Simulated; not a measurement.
All numbers below come from DFT PBE, scalar-relativistic, plane waves, PAW. Settings: cutoff 420 eV, Γ-centred meshes spaced at most about 0.3 Å⁻¹, and about 0.25 Å⁻¹ or finer for metals (2π included), Gaussian smearing. No spin polarisation.

All energies are static (0 K, no zero-point motion).

Two relaxed structures of La₃O₂:

A. Space group P-3m1 (No. 164), trigonal, a = 3.689 Å, c = 9.458 Å. La on a site of symmetry 3m is surrounded by 3 O at 2.66 Å; La on a site of symmetry -3m is surrounded by 6 O at 2.53 Å; around O lie 6 La at 2.53–2.66 Å.

B. Space group R-3m (No. 166), trigonal, a = 7.920 Å, c = 10.224 Å. La is surrounded by 2 O at 2.29 Å; O has 3 La at 2.29 Å.

Problem. Which form is favoured at zero pressure, and by what margin per atom?

Solution. A is lower, by 0.37 eV/atom. A has space group P-3m1 (No. 164), 22.3 Å³/atom and no gap on its mesh; B has space group R-3m (No. 166), 37.0 Å³/atom and no gap. Counting O atoms around La (those within 1.25 times the shortest such distance or 1.15 times the sum of covalent radii, 1.27 where that leaves under three; a slash parts the counts of unlike sites), A has La 3/6 and B has La 2. The denser one is the lower, and pressure would at first widen the difference. Both come from invented guesses. Checks on A: no imaginary mode on a 2×2×1 q mesh.

In P-3m1, R-3m an odd number of electrons in the primitive cell allows no gap without spin; a larger cell or a magnetic state could open one. A magnetic state wasn't ruled out in cells without spin, among them P-3m1, R-3m. Cells relaxed within their symmetry can be saddle points.
